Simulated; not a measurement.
# TiPbO3: the cost of one run

Method: DFT PBEsol, scalar-relativistic, plane waves, PAW.

## (1) Starting point

It takes space group Pm-3m (No. 221, cubic). Conventional cell: a = 3.967 Å, b = 3.967 Å, c = 3.967 Å, α = 90.00°, β = 90.00°, γ = 90.00°. Pb (site symmetry m-3m) has 12 O at 2.81 Å in its first shell of neighbours. Ti (site symmetry m-3m) has 6 O at 1.98 Å in its first shell of neighbours. Around O (site symmetry 4/mmm) lie 2 Ti at 1.98 Å and 4 Pb at 2.81 Å.

As a file:

```
Pb Ti O
1.0
     3.96740    0.00000    0.00000
     0.00000    3.96740    0.00000
     0.00000    0.00000    3.96740
Pb Ti O
1 1 3
Direct
  0.00000 0.00000 0.00000
  0.50000 0.50000 0.50000
  0.00000 0.50000 0.50000
  0.50000 0.50000 0.00000
  0.50000 0.00000 0.50000
```

(A quick probe on a coarse mesh, which set the mesh and smearing, is not shown.)

## (3) The relaxation

Input file input.yaml:

```yaml
crystal:
  lattice:
    - [3.9674017265, 0.0, 0.0]
    - [0.0, 3.9674017265, 0.0]
    - [0.0, 0.0, 3.9674017265]
  atoms:
    - { symbol: Pb, position: [0.0, 0.0, 0.0] }
    - { symbol: Ti, position: [0.5, 0.5, 0.5] }
    - { symbol: O, position: [0.0, 0.5, 0.5] }
    - { symbol: O, position: [0.5, 0.5, 0.0] }
    - { symbol: O, position: [0.5, 0.0, 0.5] }
basis:
  ecutwfc: 420
kpoints:
  mp_grid: { grid: [8, 8, 8] }
hamiltonian:
  xc: pbesol
scf:
  occupations: { method: gaussian, width: 0.02 }
output:
  forces: true
  stress: true
  eigenvalues: true
  write_density: true
  write_potential: true
  elf: true
  volumetric_format: npy
relax:
  adjacent_minimum: "off"
  f_tol: 0.005
  max_steps: 80
  cell: { stress_tol: 0.05 }
```

The run is started by

```bash
dft run input.yaml --threads 4 --pin off --max-ram 9216MiB --backend cpu --events-out ev --progress --plain --runs-dir out
```

What time and memory should one allow on 4 threads of Arm Neoverse V2, shared host?

About 7 s, with a peak of 0.42 GiB.
